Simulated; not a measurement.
Cd2S: a bulk modulus from differences

The cell was found from a proposed guess, not taken from experiment.

Level of theory: DFT PBE, scalar-relativistic, plane waves, PAW. The final run on the 6-atom cell used 420 eV, a Γ-centred 8×8×4 mesh, 0.10 eV smearing and no spin polarisation.

```yaml
crystal:
  lattice:
    - [4.10357, 0.00000, 0.00000]
    - [0.00000, 4.10357, 0.00000]
    - [0.00000, 0.00000, 9.12477]
  atoms:
    - { symbol: Cd, position: [0.50000, 0.50000, 0.34691] }
    - { symbol: Cd, position: [0.50000, 0.50000, 0.65309] }
    - { symbol: Cd, position: [0.00000, 0.00000, 0.00000] }
    - { symbol: Cd, position: [0.00000, 0.00000, 0.50000] }
    - { symbol: S, position: [0.00000, 0.50000, 0.16941] }
    - { symbol: S, position: [0.50000, 0.00000, 0.83059] }
```

The cell was set to several volumes, with shape and atoms relaxed at each where symmetry leaves them free. Pressure is positive in compression, and energies count from the lowest row. No row has a gap on its mesh.

```
row  V (Å³/atom)  P (GPa)  ΔE (meV/atom)
  1       22.536     7.24           61.6
  2       23.304     4.94           32.5
  3       24.073        ?              ?
  4       24.841     1.40            3.2
  5       25.609     0.01            0.0
  6       26.377    -1.12            2.8
  7       27.146    -2.06           10.4
  8       28.170    -3.10           26.8
```

Task: Find B = −V·ΔP/ΔV from rows 4 and 6 and from rows 1 and 2, and from the two its slope B′ and its value B0 at zero pressure.

Result: Rows 4 and 6 give −(24.841 + 26.377)/2 × (-1.12 − (1.40))/(26.377 − 24.841) = 42.0 GPa at a mean pressure of 0.14 GPa. Rows 1 and 2 give −(22.536 + 23.304)/2 × (4.94 − (7.24))/(23.304 − 22.536) = 68.6 GPa at a mean pressure of 6.09 GPa. So B′ = (68.6 − 42.0)/(6.09 − (0.14)) = 4.47 and B0 = 42.0 − 4.47 × (0.14) = 41.4 GPa. A third-order Birch–Murnaghan fit to all the energies gives B0 = 41.0 GPa and B′ = 5.1.

Task: Estimate the pressure and energy of row 3.

Result: From row 5, V0 = 25.609 × (1 + (0.01)/41.4) = 25.615 Å³/atom. Murnaghan's form P = (B0/B′)·[(V0/V)^B′ − 1] gives (41.4/4.47) × [(25.615/24.073)^4.47 − 1] = 2.96 GPa; the computed pressure is 3.05 GPa, so the estimate is off by -0.09 GPa. The work of compression from row 4, with the mean of the two pressures, gives ΔE = 3.2 + (2.96 + 1.40)/2 × (24.841 − 24.073)/160.2 × 1000 = 13.7 meV/atom (1 eV/Å³ = 160.2 GPa); the computed value is 13.6 meV/atom.

All volumes keep the k mesh of the relaxed cell. A later test with randomly moved atoms came back to the same energy, though modes that don't fit the test's cell weren't probed.

Wall-clock times with 6 atoms in the input, where recorded: PBE cell relaxation (2 runs), 17 to 80 s each; PBE fixed-volume relaxation (7 runs), 45 to 57 s each. They ran on one thread of Intel Xeon 6975P-C (Granite Rapids). Launch command: `dft run input.yaml --threads 1 --pin off --max-ram 2560MiB --backend cpu --events-out ev --progress --plain --runs-dir out`. Each time covers all that its run computed. The hosts were shared, so the times are rough. The program was a development build.
